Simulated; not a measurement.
# LiBr: from a first guess to the relaxed zincblende type

First guess:

```xyz
2
Lattice="0.0000 2.8374 2.8374 2.8374 0.0000 2.8374 2.8374 2.8374 0.0000" Properties=species:S:1:pos:R:3 pbc="T T T"
Li    0.0000    0.0000    0.0000
Br    1.4187    1.4187    1.4187
```

The calculation used DFT, PBE, PAW with the program's default frozen-core files, scalar-relativistic.

Cell and atoms relax within the symmetry of the start on a 10×10×10 k mesh with 0.08 eV Fermi–Dirac smearing.

The start is built from a prototype, known or not as a phase of this compound; the cutoff is 420 eV.

Problem. What is the pressure of the first guess?

Solution. 2.86 GPa.

Problem. What does it relax to?

Solution. a = 5.896 Å, b = 5.896 Å, c = 5.896 Å, α = 90.00°, β = 90.00°, γ = 90.00° (conventional cell), 25.62 Å³ per atom:
```
CELL_PARAMETERS angstrom
0.00000 2.94810 2.94810
2.94810 0.00000 2.94810
2.94810 2.94810 0.00000
ATOMIC_POSITIONS crystal
Li 0.00000 0.00000 0.00000
Br 0.25000 0.25000 0.25000
```

Problem. How much energy does the relaxation release?

Solution. 22 meV/atom.

The run behind this (2 atoms in its input) took 9.6 s of wall time on one thread (processor not recorded). The program was a development build.
